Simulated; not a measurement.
From formation energies to a reaction energy: SiB6

Theory: DFT PBE, scalar-relativistic, plane waves, PAW. All cells share a 420 eV cutoff and Γ-centred k meshes spaced at most about 0.3 Å⁻¹ (2π included). No spin polarisation.

The zero of energy is the elements' standard structures at the same level; no fitted shifts are applied.

These are static total energies at zero pressure.

A trial structure of SiB6 (reached from: random cell; relaxed: space group Pm-3m (No. 221), a = 4.133 Å) has a formation energy of 0.455 eV/atom. It holds B–B bonds in all directions (shortest 1.65 Å). At its composition the lowest mixture among the elements and 2 reference phases computed alike (others may be missing) consists of these:

```json
{"phase": "B (solid)", "source": "element", "ΔE_f (eV/atom)": "0.000"}
{"phase": "SiB3 (Imma)", "source": "Materials Project", "ΔE_f (eV/atom)": "-0.040"}
```

Question: Write the balanced decomposition and find its energy per atom, per formula unit and per mole of formula units.

Answer: Balancing Si and B gives SiB6 → 3 B + SiB3. The left side holds 7 atoms, and the products take 3/7 (B) and 4/7 (SiB3) of them. The mixture therefore lies at 3/7 × (0.000) + 4/7 × (-0.040) = -0.023 eV/atom. The reaction energy is -0.023 − (0.455) = -0.478 eV/atom. Times 7 atoms that is -3.346 eV per SiB6, and times 96.485 it is -323 kJ per mole of SiB6. Decomposition is downhill, so the trial structure is unstable against this mixture.
